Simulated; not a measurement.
These are results of DFT PBE, scalar-relativistic, plane waves, PAW, not measurements. All cells share a 420 eV cutoff and Γ-centred k meshes spaced at most about 0.3 Å⁻¹ (about 0.25 or finer for metals, 2π included). Collinear spin in cells that started with moments and kept them past the coarse steps, no spin elsewhere.

Temperature and zero-point effects are left out.

Two forms of EuBe2 were relaxed alike.

A. (site moments Eu 6.6; Be 0.1 (×2) μB)

```yaml
crystal:
  lattice:
    - [0.00000, 3.24030, 3.24030]
    - [3.24030, 0.00000, 3.24030]
    - [3.24030, 3.24030, 0.00000]
  atoms:
    - { symbol: Eu, position: [0.00000, 0.00000, 0.00000] }
    - { symbol: Be, position: [0.25000, 0.25000, 0.25000] }
    - { symbol: Be, position: [0.75000, 0.75000, 0.75000] }
```

B. (site moments Eu 6.7 μB)

```yaml
crystal:
  lattice:
    - [4.74285, 0.00000, 0.00000]
    - [-2.37142, 4.10743, 0.00000]
    - [0.00000, 0.00000, 2.80787]
  atoms:
    - { symbol: Eu, position: [0.00000, 0.00000, 0.00000] }
    - { symbol: Be, position: [0.33333, 0.66667, 0.00000] }
    - { symbol: Be, position: [0.66667, 0.33333, 0.00000] }
```

Question: Which would you expect to be lower, and how large is the difference?

Answer: B is lower, by 206 meV/atom. A has the fluorite type, space group Fm-3m (No. 225), 22.7 Å³/atom and no gap on its mesh; B has space group P6/mmm (No. 191), 18.2 Å³/atom and no gap. Counting all near atoms (those within 1.25 times the shortest distance at each site; a plus sign parts nearer from farther groups), A has Eu 8, Be 4+6 and B has Eu 8, Be 8. The denser one is the lower, and pressure would at first widen the difference. Even the lower one lies +0.99 eV/atom against the reference forms of the elements (uncorrected), so neither is stable at this level. Both come from invented guesses. A third cell relaxed alike, in P6/mmm, lies 0.68 eV/atom below the lower of the two.

The 4f shell of Eu is treated without a Hubbard U, which places its levels poorly. The magnetic state reached may not be the lowest. Cells relaxed within their symmetry can be saddle points. Some types were kept out of the candidates beforehand, so the set may lack a known form.

Run times: 3 of the runs behind this (PBE cell relaxation; inputs of 3 atoms) took 52 s to 2.7 min of wall time each, on one thread of Arm Neoverse V2. Launch command: `dft run input.yaml --threads 1 --pin off --max-ram 2560MiB --backend cpu --events-out ev --progress --plain --runs-dir out`. The hosts were shared, so the times are rough. The program was a development build.
